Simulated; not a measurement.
Bi started on a Ti site next to Bi started on a Ti site in rutile TiO2, 72 atoms, charge 0

All numbers come from an electronic-structure code (PAW, plane waves, no spin–orbit coupling) at the single k point (¼, ¼, ¼) without its symmetry partners. The atoms were relaxed with PBEsol in a fixed cell; other functionals are single points on those atoms unless said otherwise. The valence top and gap of the host come from its small cell on a dense mesh, with the band extrema sought between the mesh points, lined up by the mean potential, PBEsol gap 1.87 eV, r²SCAN gap 2.24 eV.

Cell: a = 9.183 Å, b = 9.183 Å, c = 8.817 Å, α = 90.00°, β = 90.00°, γ = 90.00°.

Nearest atoms after relaxation, from the placed atom (for vacancies from the middle of the vacant sites): O at 2.04 Å, O at 2.04 Å, O at 2.04 Å, O at 2.04 Å, O at 2.09 Å, O at 2.09 Å, Ti at 2.90 Å, Bi at 3.05 Å.

Chemical potentials μ are those of reference phases of the elements at zero temperature by the same functional (the usual solids, diamond for C, grey Sn, and the molecules H2, N2, O2, F2, Cl2, Br2 and S8).

| functional | E(defect) − E(host) − Σ nμ + q·E_VBM (eV) | monopole (eV) | alignment (eV) | formation energy at E_F = VBM (eV) | moment (μB) | wall time, shared host |
| --- | --- | --- | --- | --- | --- | --- |
| PBEsol | 15.65 | 0.00 | 0.00 | 15.65 | 0 (no spin) | 16 s on NVIDIA GB300 (relaxation) |
| r²SCAN | 17.15 | 0.00 | 0.00 | 17.15 | 0 (no spin) | 4.7 s on NVIDIA GB300 |

r²SCAN one-electron levels near the gap (the ten most localised at most), from the host's valence top:

| level (eV) | spin | filling | atoms sharing it | element of the atom with most weight |
| --- | --- | --- | --- | --- |
| -0.30 | both | 2.00 | 44.6 | spread |
| 0.06 | both | 2.00 | 45.3 | spread |
| 1.17 | both | 2.00 | 12.7 | Bi |
| 2.39 | both | 0.00 | 20.1 | Bi |

All elements are taken at their own reference at once; growth conditions shift these energies, within the limits that competing phases set.

One k point and a cell of this size can leave errors of several tenths of an eV in such numbers.
